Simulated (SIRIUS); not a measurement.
Runs of SIRIUS 7.10.0 on TiAs. Symmetry: Pm-3m, No. 221, cubic system. Conventional cell: a = 3.195 Å, b = 3.195 Å, c = 3.195 Å, α = 90.00°, β = 90.00°, γ = 90.00°. Around Ti (site symmetry m-3m) lie 8 As at 2.77 Å. As (site symmetry m-3m) is surrounded by 8 Ti at 2.77 Å. The cell was built by a generator and needn't be a form met in nature.

```csv
potentials or basis,cutoff (eV),radial cutoff for the potentials' integrals,gap on the mesh (eV),pressure (GPa)
PseudoDojo 0.4 PBE stringent (scalar relativistic),1416,6.5 bohr,none,-0.1
SSSP 1.3.0 PBE efficiency,828,-,none,0.3
SPMS 1.0 PBE (norm-conserving),1152,6.5 bohr,none,(a)
PseudoDojo 0.5 PBE stringent (scalar relativistic),1416,6.5 bohr,none,-0.1
PseudoDojo 0.5 PBE standard (scalar relativistic),1152,6.5 bohr,none,-0.1
```

Alike in all rows: task single point; level PBE; no spin polarisation; cell as given; k mesh 8 × 8 × 8; smearing fermi-dirac 0.05 eV.

Estimate the missing entries.

(a) 0.0.

A k mesh can miss the band edges, and the runs leave out spin-orbit coupling on As.

A gap of «none» marks a metal or a gap under the smearing width.

The runs don't all hold the same shells in valence.

Cost: 5 timed runs behind this (PBE single point; inputs of 2 atoms) took 19 to 72 s of wall time each (median 41 s), on one thread of Arm Neoverse V2. The hosts were shared with other jobs, which can slow a run.
